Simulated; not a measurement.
# Relaxing silicon (simple cubic)

Method: DFT, PBEsol, plane waves (420 eV) with PAW, scalar-relativistic. The PAW files were generated under PBE, with cores re-solved for the functional.

k-point mesh 12×12×12, Fermi-Dirac smearing 0.1 eV, no spin polarisation. Cell and atoms relax.

Starting structure:

```yaml
crystal:
  lattice:
    - [2.53117, 0.00000, 0.00000]
    - [0.00000, 2.53117, 0.00000]
    - [0.00000, 0.00000, 2.53117]
  atoms:
    - { symbol: Si, position: [0.00000, 0.00000, 0.00000] }
```

Q: What cell does the relaxation end in?

A: Pm-3m with a = 2.511 Å; 15.83 Å³ per atom against 16.22 at the start (-2.4 %).

Q: How much energy does the relaxation gain?

A: 3.0 meV per atom.

Timing: the PBEsol relaxation behind this needed 1.4 s (wall time) on 2 threads (processor not recorded). The program was a development build.
